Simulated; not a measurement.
Structure: HfTi3O8 on the sites of the cubic fluorite structure (relaxed group Cmmm), at its r2SCAN minimum. Space group Cmmm (No. 65), orthorhombic; conventional cell a = 6.851 Å, b = 9.731 Å, c = 3.454 Å, 9.60 Å³ an atom. Hf is surrounded by 8 O at 2.15–2.16 Å; O is surrounded by 4 Ti at 2.10–2.11 Å; O is surrounded by 2 Ti at 2.07 Å and 2 Hf at 2.15 Å; Ti is surrounded by 8 O at 2.07–2.11 Å; O is surrounded by 3 Ti at 2.07–2.10 Å and 1 Hf at 2.16 Å; Ti is surrounded by 8 O at 2.07–2.10 Å.

```yaml
crystal:
  lattice:
    - [3.42543, -4.86556, 0.00000]
    - [3.42543, 4.86556, 0.00000]
    - [0.00000, 0.00000, 3.45450]
  atoms:
    - { symbol: Hf, position: [0.00000, 0.00000, 0.00000] }
    - { symbol: O, position: [0.37740, 0.62260, 0.50000] }
    - { symbol: O, position: [0.13098, 0.86902, 0.50000] }
    - { symbol: Ti, position: [0.50000, 0.00000, 0.50000] }
    - { symbol: O, position: [0.86945, 0.61456, 0.00000] }
    - { symbol: O, position: [0.61456, 0.86945, 0.00000] }
    - { symbol: Ti, position: [0.00000, 0.50000, 0.50000] }
    - { symbol: O, position: [0.38544, 0.13055, 0.00000] }
    - { symbol: O, position: [0.13055, 0.38544, 0.00000] }
    - { symbol: Ti, position: [0.50000, 0.50000, 0.00000] }
    - { symbol: O, position: [0.86902, 0.13098, 0.50000] }
    - { symbol: O, position: [0.62260, 0.37740, 0.50000] }
```

The questions ask for values computed with an electronic-structure code on this geometry. All values are calculated for a non-magnetic cell, which may be hypothetical.

Given (6×6×8 mesh): r2SCAN gives a direct gap of 1.63 eV at Γ.

Q: What does PBE give for the gap (6×6×8 mesh)?

A: With PBE the gap is 1.27 eV and direct, at Γ. The gap differs by -0.36 eV from r2SCAN's.

Q: Estimate the gap with HSE06 on 4×4×4.

A: With HSE06 the valence top lies at k = (0.497, -0.497, -1/2) and the conduction bottom at Γ, 2.74 eV higher; the smallest vertical gap, at Γ, is 2.78 eV. The gap differs by +1.11 eV from r2SCAN's.

Q: What are ε∞ and the Born charges with r2SCAN?

A: The electronic dielectric tensor ε∞ is 7.80, 7.81 and 8.00 along x, y and z. Born charges, averaged over directions: Hf +5.68, O -3.18 to -3.05, Ti +6.36 to +6.47 e. The program notes that the ground state's band table doesn't vouch for all the bands that the response reads.

No spin-orbit coupling is included; it can move band edges with weight on the heavy atoms by tenths of an eV.

Where an edge lies off the special points, it is a point of the mesh or the k point where a search put PBE's edge or least direct gap, reused for the other functionals, whose own edges may lie a little apart.

Coordinates of k points refer to the reciprocal vectors of the primitive cell of the runs.

The meshes of the hybrids are coarse, so their gaps aren't converged to the digits shown.

Timing: 6 timed runs behind this (inputs of 12 atoms) took 31 s to 3.1 min of wall time each (median 49 s), on one NVIDIA H100 GPU, with 2 threads of AMD EPYC 7R13 (Zen 3). For example: PBE band structure, 31 s; r2SCAN relaxation, 31 s; r2SCAN single point, 40 s; PBE relaxation, 58 s; HSE06 single point, 3.1 min. This isn't a like-for-like benchmark. The hosts were shared with other jobs. The program was a development build.
